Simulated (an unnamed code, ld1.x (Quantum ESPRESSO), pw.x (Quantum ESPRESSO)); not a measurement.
# From atom to crystal: RRKJ potential for Mn

| Item | Value |
| --- | --- |
| Element | manganese (Mn) |
| Generator | ld1.x (Quantum ESPRESSO) 7.5 |
| Type | norm-conserving RRKJ (Kleinman–Bylander form) |
| Functional | PBE |
| Relativity | scalar-relativistic |
| Frozen core | [Ar] |
| Valence charge | 7 |
| Reference configuration | 3d5 4s1 4p1 |
| Partial waves | 4s (bound): rc 2.25 bohr; 4p (bound): rc 3.15 bohr; 3d (bound): rc 1.20 bohr |
| Local potential | all-electron potential smoothed inside 1.05 bohr (lloc = -2) |
| Core correction | none |
| rho0 | 0.005 |

Atomic tests: cutoffs needed: 110 Ry and 140 Ry (the cutoffs (Ry, on a coarse ladder) from which the occupation-weighted sum of valence levels, in a spherical-Bessel basis at the reference potential, stays within 10 and 1 mRy of its value at 400 Ry); ghost test: ghost state, extra bound levels that the all-electron valence spectrum of the same l lacks: s at -48.4 eV; a true bound ghost makes a file unfit for plane-wave use (spherical-Bessel basis up to 400 Ry, 20 bohr box); configuration tests: 1 of 7 tests not solved or not reliable.

Crystal test: bcc Mn in pw.x 7.5, no spin, 16³ k-points, Fermi–Dirac smearing 0.01 Ry, cutoffs 170/680 Ry. The reference is all-electron LAPW (unnamed code) with the same functional, mesh and smearing; V0 and B0 come from Birch–Murnaghan fits to the pressures at five volumes. Errors are pseudo minus all-electron; Δ is the rms difference of the E(V) curves that follow from these fits, minima aligned, over ±6 % about the mean V0. Mesh and smearing are coarse, so the numbers serve the comparison and aren't converged zero-temperature values; the lattice is a test structure that the element need not adopt. Spin polarisation and strong correlation are left out, which matters for this element.

All-electron: a0 = 2.787 Å (V0 = 10.82 Å³/atom), B0 = 273.1 GPa.

How far does the potential miss the all-electron equation of state?

mean pressure error (GPa): +37.71. The pressure does not cross zero within the volumes sampled, so no fit is given. The largest radius (3.15 bohr) exceeds half the bond length (2.28 bohr), so the spheres overlap, which is one possible source of error among others. This is a poor potential for the solid. Note: ghost state, extra bound levels that the all-electron valence spectrum of the same l lacks: s at -48.4 eV. A true bound ghost makes a file unfit for plane-wave use. Atomic configuration tests: 1 of 7 tests not solved or not reliable. The logarithmic derivative shows an extra or strongly shifted pseudo pole above the reference energy (p near 1.32 Ry).

| V (Å³/atom) | P all-electron (GPa) | P pseudo (GPa) |
| --- | --- | --- |
| 10.270 | 16.05 | 61.16 |
| 10.540 | 7.62 | 48.79 |
| 10.810 | 0.27 | 37.74 |
| 11.080 | -6.15 | 27.87 |
| 11.351 | -11.73 | 19.06 |

At the middle volume, how do free energy and pressure move when the wave cutoff is lowered (ecutrho kept at four times it)?

```json
{"cutoff (Ry)": "76", "shift of F (meV/atom)": "+1616.4", "shift of P (GPa)": "-104.01"}
{"cutoff (Ry)": "102", "shift of F (meV/atom)": "+92.7", "shift of P (GPa)": "-12.83"}
{"cutoff (Ry)": "136", "shift of F (meV/atom)": "+2.1", "shift of P (GPa)": "+0.07"}
```

The run at the middle volume (145 k-points, 11 iterations) took about 66 s on one core of a shared host (Neoverse-V1, 32 threads, 247 GiB, load 27).
